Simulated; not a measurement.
Put TiH₂ in R-3m (No. 166): Ti on 3a; H on 6c. The guess for TiH₂ is a distorted database cell: TiH2 type (Fm-3m) distorted into a subgroup (largest shift (Å) 0.69).

Theory: DFT PBE, scalar-relativistic, plane waves, PAW. Cutoff 420 eV, Γ-centred mesh, Gaussian smearing, no spin polarisation.

The zero of energy is the elements' standard structures at the same level (H₂ as a molecule); no fitted shifts are applied.

Task: Predict the relaxed structure.

Result:

Space group R-3m:H (No. 166). a = 3.090 Å, b = 3.090 Å, c = 7.843 Å, α = 90.00°, β = 90.00°, γ = 120.00°
```json
{"atom": "Ti", "site": "3a", "symmetry": "-3m", "x": "0.0000", "y": "0.0000", "z": "0.0000"}
{"atom": "H", "site": "6c", "symmetry": "3m", "x": "0.3333", "y": "0.6667", "z": "0.9135"}
```

Ti is surrounded by 8 H at 1.91–1.94 Å; around H lie 4 Ti at 1.91–1.94 Å and 6 H at 2.18–2.24 Å. Another local minimum with the same sites may exist.

Task: And its energy and gap?

Result: The energy over the elements is −0.49 eV/atom. The gap on the 18×18×18 mesh of the 3-atom cell is 0 eV (a metal). Whether it is stable depends on the other phases of the system, which aren't compared here.

The last run used Gaussian smearing of 0.10 eV. With hydrogen, zero-point motion can shift formation energies by some tens of meV/atom. A later test with randomly moved atoms ended 1 meV/atom lower on a coarse mesh, in I4/mmm at a loose tolerance, which is no clear verdict on its stability.

Wall times with 3 atoms in the input, where recorded: PBE single point (2 runs), 1.4 to 4.8 s each; PBE cell relaxation (2 runs), 14 s to 1.8 min each. They ran on one thread of Arm Neoverse N1. Launch command: `dft run input.yaml --threads 1 --pin off --max-ram 2560MiB --backend cpu --events-out ev --progress --plain --runs-dir out`. The times give a sense of scale, and aren't a controlled comparison. The hosts were shared with other jobs. The program was a development build.
